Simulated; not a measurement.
System: Cs2P3 (parent space group No. 69, strained and rattled), 10 atoms in the cell.

```
CELL_PARAMETERS angstrom
4.70022 5.13257 0.02733
4.65991 -5.09484 -0.07358
-4.64311 -0.09435 -7.67631
ATOMIC_POSITIONS crystal
Cs 0.84748 0.62103 0.34087
Cs 0.35905 0.11981 0.33552
Cs 0.37536 0.07248 0.83153
Cs 0.81424 0.65640 0.84620
P 0.96903 0.23810 0.97068
P 0.82613 0.09509 0.69373
P 0.21207 0.47371 0.70176
P 0.36365 0.62250 0.98210
P 0.22911 0.50528 0.12360
P 0.95728 0.21919 0.55844
```

Method: PBE, plane waves, PAW datasets (generated soft set 1).

Cutoff 420 eV; k-mesh 2×2×2 Γ-centred; Fermi–Dirac smearing of 0.15 eV; no spin polarisation; no spin–orbit coupling.

As given, the pressure is 1.58 GPa.

| atom | Fx (eV/Å) | Fy (eV/Å) | Fz (eV/Å) |
| --- | --- | --- | --- |
| Cs1 | -0.024 | 0.068 | 0.028 |
| Cs2 | -0.080 | -0.064 | 0.000 |
| Cs3 | -0.031 | 0.026 | -0.107 |
| Cs4 | -0.038 | 0.069 | 0.088 |
| P5 | -1.016 | 0.043 | -0.369 |
| P6 | -0.800 | -0.068 | -0.092 |
| P7 | 1.991 | -0.097 | -0.546 |
| P8 | 0.407 | -0.015 | 0.090 |
| P9 | 0.188 | 0.050 | -0.470 |
| P10 | -0.598 | -0.012 | 1.378 |

(1) The cell is scaled to 98 % of its volume at fixed fractional coordinates. What happens?

## Answers

(1) The pressure increases by 0.67 GPa to 2.25 GPa, a clamped-ion bulk modulus of about 33 GPa at this volume, and the free energy changes by +8.8 meV/atom.

```tsv
atom	Fx (eV/Å)	Fy (eV/Å)	Fz (eV/Å)
Cs1	-0.025	0.072	0.028
Cs2	-0.085	-0.067	-0.001
Cs3	-0.035	0.070	-0.113
Cs4	-0.041	0.031	0.095
P5	-1.192	0.045	-0.458
P6	-1.002	-0.074	-0.014
P7	2.231	-0.102	-0.518
P8	0.586	-0.008	0.021
P9	0.189	0.043	-0.681
P10	-0.625	-0.011	1.640
```

The stress includes the program's correction for the finite plane-wave basis.

The k-mesh is coarse, so these values belong to this mesh and can lie far from the converged ones.
